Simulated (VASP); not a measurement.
**TlBr (rocksalt): a LDA single-point calculation in VASP**

INCAR

```
EDIFF = 1E-7
IBRION = -1
GGA = CA
LCHARG = .TRUE.
ENCUT = 520
LREAL = .FALSE.
NBANDS = 17
NSW = 0
ISMEAR = 0
SIGMA = 0.01
NELM = 120
LWAVE = .FALSE.
ISIF = 2
LASPH = .TRUE.
LELF = .TRUE.
PREC = Accurate
```

KPOINTS

```
KPOINTS created by Atomic Simulation Environment
0
Gamma
6 6 6
0 0 0
```

KPOINTS_OPT

```
special points
6
Reciprocal
0.0000000000 0.0000000000 0.0000000000 1
0.5000000000 0.0000000000 0.5000000000 1
0.5000000000 0.2500000000 0.7500000000 1
0.3750000000 0.3750000000 0.7500000000 1
0.5000000000 0.5000000000 0.5000000000 1
0.6250000000 0.2500000000 0.6250000000 1
```

POSCAR

```
Tl Br
 1.0000000000000000
    -0.0000000000000000    3.3407209143766226    3.3407209143766226
     3.3407209143766226   -0.0000000000000000    3.3407209143766226
     3.3407209143766226    3.3407209143766226   -0.0000000000000000
 Tl  Br
   1   1
Cartesian
 -0.0000000000000000 -0.0000000000000000 -0.0000000000000000
  3.3407209143766226  3.3407209143766226  3.3407209143766226
```

VASP ran with the recommended LDA PAW datasets (20 valence electrons in the cell).

Command

```
mpirun -np 1 vasp_std
```

From OUTCAR

```
k-points           NKPTS =     16   k-points in BZ     NKDIM =     16   number of bands    NBANDS=     17

   NELECT =      20.0000    total number of electrons

   dimension x,y,z NGX =    36 NGY =   36 NGZ =   36
   dimension x,y,z NGXF=    72 NGYF=   72 NGZF=   72

  energy-cutoff  :      520.00
  volume of cell :       74.57
      direct lattice vectors                 reciprocal lattice vectors
     0.000000000  3.340720914  3.340720914    -0.149668294  0.149668294  0.149668294
     3.340720914  0.000000000  3.340720914     0.149668294 -0.149668294  0.149668294
     3.340720914  3.340720914  0.000000000     0.149668294  0.149668294 -0.149668294

 k-points in reciprocal lattice and weights: KPOINTS created by Atomic Simulation Env
   0.00000000  0.00000000  0.00000000       0.005
   0.16666667  0.00000000  0.00000000       0.037
   0.33333333  0.00000000  0.00000000       0.037
   0.50000000  0.00000000  0.00000000       0.019
   0.16666667  0.16666667  0.00000000       0.028
   0.33333333  0.16666667  0.00000000       0.111
   0.50000000  0.16666667  0.00000000       0.111
  -0.33333333  0.16666667  0.00000000       0.111
   ...

 E-fermi :   1.2105

 k-point     1 :       0.0000    0.0000    0.0000
  band No.  band energies     occupation
      1     -12.6626      2.00000
      2      -8.8463      2.00000
      3      -8.8463      2.00000
      4      -8.8463      2.00000
      5      -8.8429      2.00000
      6      -8.8429      2.00000
      7      -3.1667      2.00000
      8      -0.4712      2.00000
      9      -0.4712      2.00000
     10      -0.4712      2.00000
     11       7.1601      0.00000
     12       7.1601      0.00000
     13       7.1601      0.00000
     14       9.0957      0.00000
     15       9.0957      0.00000
     16       9.0957      0.00000
     17       9.5223      0.00000

 k-point     2 :       0.1667    0.0000    0.0000
  band No.  band energies     occupation
      1     -12.6246      2.00000
      2      -8.8516      2.00000
      3      -8.8516      2.00000
      4      -8.8461      2.00000
      5      -8.8380      2.00000
      6      -8.8380      2.00000
      7      -3.4521      2.00000
      8      -0.4348      2.00000
      9      -0.4348      2.00000
     10      -0.0816      2.00000
     11       5.5862      0.00000
     12       6.4366      0.00000
     13       6.4366      0.00000
     14       8.8001      0.00000
     15       9.5745      0.00000
     16       9.5745      0.00000
     17      11.1695      0.00000

 k-point     3 :       0.3333    0.0000    0.0000
  band No.  band energies     occupation
      1     -12.5462      2.00000
      2      -8.8675      2.00000
      3      -8.8675      2.00000
      4      -8.8467      2.00000
      5      -8.8226      2.00000
      6      -8.8226      2.00000
      7      -3.8981      2.00000
      8      -0.3545      2.00000
      9      -0.3545      2.00000
     10       0.6655      2.00000
     11       3.8535      0.00000
     12       5.4901      0.00000
     13       5.4901      0.00000
     14       9.0798      0.00000
     15      10.7292      0.00000
     16      10.7292      0.00000
     17      12.6628      0.00000

 k-point     4 :       0.5000    0.0000    0.0000
  band No.  band energies     occupation
      1     -12.5058      2.00000
      2      -8.8754      2.00000
      3      -8.8754      2.00000
      4      -8.8476      2.00000
      5      -8.8149      2.00000
      6      -8.8149      2.00000
      7      -4.0856      2.00000
      8      -0.3101      2.00000
      9      -0.3101      2.00000
     10       1.1338      2.00000
     11       3.0599      0.00000
     12       5.1179      0.00000
     13       5.1179      0.00000
     14       9.7519      0.00000
     15      11.7003      0.00000
     16      12.0631      0.00000
     17      12.0631      0.00000

 k-point     5 :       0.1667    0.1667    0.0000
  band No.  band energies     occupation
      1     -12.6160      2.00000
      2      -8.8524      2.00000
      3      -8.8508      2.00000
      4      -8.8385      2.00000
      5      -8.8365      2.00000
      6      -8.8365      2.00000
      7      -3.4385      2.00000
      8      -0.6035      2.00000
      9      -0.6035      2.00000
     10       0.1483      2.00000
     11       5.0419      0.00000
     12       6.7905      0.00000
     13       6.7905      0.00000
     14       8.0188      0.00000
     15      10.4137      0.00000
     16      10.4430      0.00000
     17      10.4430      0.00000

 k-point     6 :       0.3333    0.1667    0.0000
  band No.  band energies     occupation
      1     -12.5597      2.00000
      2      -8.8526      2.00000
      3      -8.8478      2.00000
      4      -8.8476      2.00000
      5      -8.8252      2.00000
      6      -8.8200      2.00000
      7      -3.6752      2.00000
      8      -0.6417      2.00000
      9      -0.6144      2.00000
     10       0.3142      2.00000
     11       4.3197      0.00000
     12       5.9410      0.00000
     13       6.2449      0.00000
     14       8.2534      0.00000
     15      10.7277      0.00000
     16      11.4629      0.00000
     17      12.3020      0.00000

 k-point     7 :       0.5000    0.1667    0.0000
  band No.  band energies     occupation
      1     -12.5111      2.00000
      2      -8.8623      2.00000
      3      -8.8523      2.00000
      4      -8.8408      2.00000
      5      -8.8138      2.00000
      6      -8.8130      2.00000
      7      -3.8830      2.00000
      8      -0.7401      2.00000
      9      -0.5122      2.00000
     10       0.5232      2.00000
     11       3.8473      0.00000
     12       5.5167      0.00000
     13       5.5538      0.00000
     14       9.2618      0.00000
     15      11.1851      0.00000
     16      12.2462      0.00000
     17      12.2529      0.00000

 k-point     8 :      -0.3333    0.1667    0.0000
  band No.  band energies     occupation
      1     -12.5199      2.00000
      2      -8.8684      2.00000
      3      -8.8525      2.00000
      4      -8.8408      2.00000
      5      -8.8214      2.00000
      6      -8.8107      2.00000
      7      -3.8725      2.00000
      8      -0.8991      2.00000
      9      -0.3322      2.00000
     10       0.7605      2.00000
     11       3.6661      0.00000
     12       5.2896      0.00000
     13       5.7761      0.00000
     14       9.8383      0.00000
     15      10.6944      0.00000
     16      11.2929      0.00000
     17      12.3473      0.00000

 k-point     9 :      -0.1667    0.1667    0.0000
  band No.  band energies     occupation
      1     -12.5771      2.00000
      2      -8.8620      2.00000
      3      -8.8516      2.00000
      4      -8.8450      2.00000
      5      -8.8349      2.00000
      6      -8.8217      2.00000
      7      -3.6737      2.00000
      8      -0.7650      2.00000
      9      -0.2932      2.00000
     10       0.4509      2.00000
     11       4.4163      0.00000
     12       5.6559      0.00000
     13       6.2351      0.00000
     14       9.4220      0.00000
     15       9.6856      0.00000
     16      10.5586      0.00000
     17      11.4671      0.00000

 k-point    10 :       0.3333    0.3333    0.0000
  band No.  band energies     occupation
      1     -12.5473      2.00000
      2      -8.8599      2.00000
      3      -8.8296      2.00000
      4      -8.8154      2.00000
      5      -8.8154      2.00000
      6      -8.8042      2.00000
      7      -3.4037      2.00000
      8      -0.8784      2.00000
      9      -0.8784      2.00000
     10      -0.5515      2.00000
     11       5.0551      0.00000
     12       6.7613      0.00000
     13       6.7613      0.00000
     14       7.0738      0.00000
     15      11.4755      0.00000
     16      12.1817      0.00000
     17      12.9055      0.00000

 k-point    11 :       0.5000    0.3333    0.0000
  band No.  band energies     occupation
      1     -12.5214      2.00000
      2      -8.8569      2.00000
      3      -8.8366      2.00000
      4      -8.8133      2.00000
      5      -8.8082      2.00000
      6      -8.7733      2.00000
      7      -3.3341      2.00000
      8      -1.4308      2.00000
      9      -0.8628      2.00000
     10      -0.5159      2.00000
     11       5.4173      0.00000
     12       6.0531      0.00000
     13       6.4402      0.00000
     14       7.8115      0.00000
     15      12.4910      0.00000
     16      12.5612      0.00000
     17      12.9113      0.00000

 ...

  Total       -1.0769582     -1.0769582     -1.0769582     -0.0000000      0.0000000     -0.0000000
  in kB      -23.1397594    -23.1397594    -23.1397594     -0.0000000      0.0000000     -0.0000000
  external PRESSURE =     -23.1397594 kB  Pullay stress =       0.0000000 kB

 POSITION                                       TOTAL-FORCE (eV/Angst)
 -----------------------------------------------------------------------------------
      0.00000      0.00000      0.00000         0.000000      0.000000      0.000000
      3.34072      3.34072      3.34072        -0.000000     -0.000000     -0.000000
 -----------------------------------------------------------------------------------
    total drift:                                0.000000      0.000000      0.000000

  FREE ENERGIE OF THE ION-ELECTRON SYSTEM (eV)
  ---------------------------------------------------
  free  energy   TOTEN  =        -6.4530006851 eV

  energy  without entropy=       -6.4530006851  energy(sigma->0) =       -6.45300069
```

The gap between bands v and c is 1.93 eV and the least direct gap is 1.93 eV. The pressure is -2.3 GPa.

Band v is the last that the valence electrons fill when counted band by band, and c is the next.

The run took about 26 s on one core of a shared host (Intel Xeon Platinum 8488C) and held 0.19 GiB at most.
